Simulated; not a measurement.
YbPb: relax at fixed volume, RPBE (computed with an electronic-structure code, plane waves, PAW)

Run with:

```bash
dft run input.yaml --threads 4 --pin off --max-ram 6144MiB --backend cpu --events-out ev --progress --plain --runs-dir out
```

The input:

```yaml
crystal:
  lattice:
    - [3.5690321454, 0.0, 0.0]
    - [0.0, 3.5690321454, 0.0]
    - [0.0, 0.0, 4.5903961725]
  atoms:
    - { symbol: Yb, position: [0.0, 0.0, 0.0] }
    - { symbol: Pb, position: [0.5, 0.5, 0.5] }
basis:
  ecutwfc: 420
  ecutrho_ratio: 4
kpoints:
  mp_grid: { grid: [8, 8, 6] }
hamiltonian:
  xc: rpbe
scf:
  occupations: { method: gaussian, width: 0.05 }
output:
  forces: true
  stress: true
  eigenvalues: true
relax:
  f_tol: 0.01
  max_steps: 40
  cell: { stress_tol: 0.1, fix: [volume] }
```

Task: What does this run give?

Result: gap on the mesh zero (metallic on this mesh); pressure 1.9 GPa; the cell vectors change by under 0.002 Å; this cell is a step in a search for zero pressure at this level, not its equilibrium.

Output (shortened):

```
Engine: dft, x86_64-unknown-linux-gnu
Crystal: 2 atoms, lattice volume = 58.472 Å³
Basis set: ecut = 420 eV, 1155 PW (Γ), exchange–correlation on 48×48×64 points (8 copies of the dense FFT grid, shifted against one another)
Bands: 23, of which v1, the nominal top of the filled ones, is band 19 counted from 1 (18 counted from 0)
Symmetry: 16 space group operations
Space group: P4/mmm (ITA 123), of the structure as read, at distance tolerance 3.9e-5 Å
k-points: 60 of 384
Initial wavefunctions: pseudopotential atomic-orbital guess
Functional: x = rpbe, c = pbe(β = 0.06672455060314922)
[…]
SCF iter   6: F=-25729.724506 eV  HF=-25729.724506 eV  |F-HF|=0.00e0  |Δ(HF+E_count)|=  1.09e-11  Δρ=1.32e-7  dr2=7.73e-12  ethr=1.00e-12  ⟨swp⟩=4.4  Hψ=6338  notcnv=0
SCF 2 converged in 6 iterations: F = -25729.724506 eV  dr2 = 7.73e-12
SCF converged after 6 iterations
Free energy (F): -25729.724506 eV
Harris-Foulkes:  -25729.724506 eV  (|F-HF|=0.00e0)
Internal energy: -25729.722598 eV  (E = F + TS)
E sigma→0 (E₀):  -25729.723552 eV
Entropy (-TS):   -0.001909 eV (-0.954 meV/atom)
Fermi energy:    12.569691 eV
--- Forces (eV/Å), atoms counted from 1 ---
  atom   1  Yb     0.00000000    -0.00000000     0.00000000
  atom   2  Pb     0.00000000     0.00000000     0.00000000
--- Stress (GPa, compression-positive) ---
        1.966065       0.000000       0.000000
        0.000000       1.966065       0.000000
        0.000000       0.000000       1.834669
  P = ⅓ Tr σ = 1.9223 GPa (19.223 kbar)
--- Relaxed structure (1 steps of the walk, 1 accepted, 1 SCFs on fresh bases) ---
  F+E_penalty+E_count = -25729.72450637 eV   max|allowed force component| = 6.311e-30 eV/Å   (the final SCF, on the basis selected at the relaxed cell)
  cell:  # Å, volume = 58.4724 Å³
    - [3.5690321454, 0.0, 0.0]
    - [0.0, 3.5690321454, 0.0]
    - [0.0, 0.0, 4.5903961725]
  atoms:
    - { symbol: Yb, position: [0.0, 0.0, 0.0] }
    - { symbol: Pb, position: [0.5, 0.5, 0.5] }
```

Time: 2.1 s on 4 threads of Intel(R) Xeon(R) Platinum 8488C (Sapphire Rapids), on a shared host, peak memory 0.49 GiB.

Caveats: spin–orbit coupling is left out; the cell typed comes from this study's own search for zero pressure; the cell was built on a prototype listed for this compound, which may not be its ambient form; without a Hubbard U or exact exchange f levels lie too near the Fermi level, so a zero gap can be false.
